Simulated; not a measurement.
# Monolayer of BN, 2 atoms, biaxial strain +4.0 %

Aim: the perfect cell at several levels of theory (PBEsol, HSE06 and r²SCAN), as the reference that defects and stacks are counted from.

All numbers are computed with an electronic-structure code (PAW, plane waves).

### Step 1. The starting cell

2 atoms (1 B, 1 N); a = 2.604 Å, b = 2.604 Å, c = 15.000 Å, α = 90.00°, β = 90.00°, γ = 120.00°.

The runs, in order: (2) PBEsol relaxation at a 9×9×1 mesh, on 7 threads of Arm Neoverse-V2; (3) HSE06 single point at a 6×6×1 mesh, on 7 threads of Arm Neoverse-V2; (4) r²SCAN single point at a 6×6×1 mesh, on 7 threads of Arm Neoverse-V2.

As a file:

```
CELL_PARAMETERS angstrom
2.60378 0.00000 0.00000
-1.30189 2.25494 0.00000
0.00000 0.00000 15.00000
ATOMIC_POSITIONS crystal
B 0.33333 0.66667 0.50000
N 0.66667 0.33333 0.50000
```

### Step 2. Relaxing the atoms with PBEsol

in.yaml

```yaml
crystal:
  lattice:
    - [2.603782, 0.000000, 0.000000]
    - [-1.301891, 2.254942, 0.000000]
    - [0.000000, 0.000000, 15.000000]
  atoms:
    - { symbol: B, position: [0.333333, 0.666667, 0.500000] }
    - { symbol: N, position: [0.666667, 0.333333, 0.500000] }
kpoints:
  mp_grid: { grid: [9, 9, 1] }
hamiltonian:
  xc: pbesol
scf:
  occupations: { method: fermi_dirac, width: 0.01 }
relax:
  f_tol: 0.03
  max_steps: 80
  escape_saddle: false
  adjacent_minimum: "off"
output:
  forces: true
  eigenvalues: true
  populations: true
```

The log of this run was not kept. Its report gave:

| item | value |
| --- | --- |
| plane waves | 1773 |
| k points | 12 |
| bands | 8 |
| electrons | 8 |
| SCF iterations of the last step | 9 |
| free energy (eV) | -533.5919 |
| E at zero smearing (eV) | -533.5919 |
| Fermi energy (eV) | -1.630 |
| largest force (eV/Å) | 0.000 on atom 1 |

Run time: 0.5 s. Hardware: 7 threads of Arm Neoverse-V2, shared host; peak memory 0.52 GiB.

### Step 3. HSE06 single point

Edit in.yaml of step 2 so:

```diff
@@ -9,12 +9,7 @@
 kpoints:
-  mp_grid: { grid: [9, 9, 1] }
+  mp_grid: { grid: [6, 6, 1] }
 hamiltonian:
-  xc: pbesol
+  xc: hse06
 scf:
   occupations: { method: fermi_dirac, width: 0.01 }
-relax:
-  f_tol: 0.03
-  max_steps: 80
-  escape_saddle: false
-  adjacent_minimum: "off"
 output:
@@ -23 +18,2 @@
   populations: true
+  eigenstates: { kpoints: [[0, 0, 0]], e_range: [-4.0, 4.0], localisation: true }
```

The log of this run was not kept. Its report gave:

```csv
item,value
plane waves,1773
k points,7
bands,8
electrons,8
SCF iterations,10
outer exchange loops,2
free energy (eV),-542.3181
E at zero smearing (eV),-542.3181
Fermi energy (eV),-1.626
largest force (eV/Å),0.000 on atom 1
```

Run time: 3.6 s. Hardware: 7 threads of Arm Neoverse-V2, shared host; peak memory 0.69 GiB.

At a 6×6×1 mesh the filled levels end at -4.503 eV and the empty ones begin at 1.244 eV, a spacing of 5.75 eV.

Planar mean of the electrostatic potential energy along c, from the vacuum level:

z (Å), v (eV) and a bar:
```
     0.00       0.00 ##############################
     0.28       0.00 ##############################
     0.56       0.00 ##############################
     0.69       0.00 ##############################
     0.97       0.00 ##############################
     1.25       0.00 ##############################
     1.53       0.00 ##############################
     1.81       0.00 ##############################
     2.08       0.00 ##############################
     2.22       0.00 ##############################
     2.50       0.00 ##############################
     2.78       0.00 ##############################
     3.06       0.00 ##############################
     3.33       0.00 ##############################
     3.47       0.00 ##############################
     3.75       0.00 ##############################
     4.03       0.00 ##############################
     4.31       0.00 ##############################
     4.58       0.00 ##############################
     4.72       0.00 ##############################
     5.00      -0.01 ##############################
     5.28      -0.03 ##############################
     5.56      -0.08 ##############################
     5.83      -0.22 ##############################
     6.11      -0.56 #############################
     6.25      -0.91 #############################
     6.53      -2.35 ###########################
     6.81      -6.02 #######################
     7.08     -16.21 ############
     7.36     -26.14 ##
     7.50     -27.63 
     7.78     -22.00 ######
     8.06     -10.37 ###################
     8.33      -3.67 ##########################
     8.61      -1.45 ############################
     8.75      -0.91 #############################
     9.03      -0.35 ##############################
     9.31      -0.14 ##############################
     9.58      -0.05 ##############################
     9.86      -0.02 ##############################
    10.14      -0.01 ##############################
    10.28       0.00 ##############################
    10.56       0.00 ##############################
    10.83       0.00 ##############################
    11.11       0.00 ##############################
    11.39       0.00 ##############################
    11.53       0.00 ##############################
    11.81       0.00 ##############################
    12.08       0.00 ##############################
    12.36       0.00 ##############################
    12.64       0.00 ##############################
    12.78       0.00 ##############################
    13.06       0.00 ##############################
    13.33       0.00 ##############################
    13.61       0.00 ##############################
    13.89       0.00 ##############################
    14.17       0.00 ##############################
    14.31       0.00 ##############################
    14.58       0.00 ##############################
    14.86       0.00 ##############################
```

The top filled level lies 6.72 eV and the lowest empty level 0.98 eV below the vacuum level.

### Step 4. r²SCAN on the same atoms

Edit in.yaml of step 3 so:

```diff
@@ -11,3 +11,3 @@
 hamiltonian:
-  xc: hse06
+  xc: r2scan
 scf:
```

The log of this run was not kept. Its report gave:

| item | value |
| --- | --- |
| plane waves | 2239 |
| k points | 7 |
| bands | 8 |
| electrons | 8 |
| SCF iterations | 8 |
| free energy (eV) | -543.8920 |
| E at zero smearing (eV) | -543.8920 |
| Fermi energy (eV) | -1.447 |
| largest force (eV/Å) | 0.000 on atom 1 |

Wall time 0.8 s (7 threads of Arm Neoverse-V2, shared host); peak memory 0.63 GiB.

Spacing of the frontier levels at a 6×6×1 mesh: 5.04 eV (-3.967 to 1.072 eV).

The top filled level lies 6.19 eV and the lowest empty level 1.15 eV below the vacuum level.

### Step 5. Summary of results

```
 level                   time  top filled to lowest empty (eV)  top filled below vacuum (eV)  energy (eV/atom)
 HSE06  3.6 s (7 CPU threads)                             5.75                          6.72         -271.1590
r²SCAN  0.8 s (7 CPU threads)                             5.04                          6.19         -271.9460
```

**Reading.** At the same k points, r²SCAN gives a spacing 0.71 eV smaller than the 5.75 eV of HSE06.
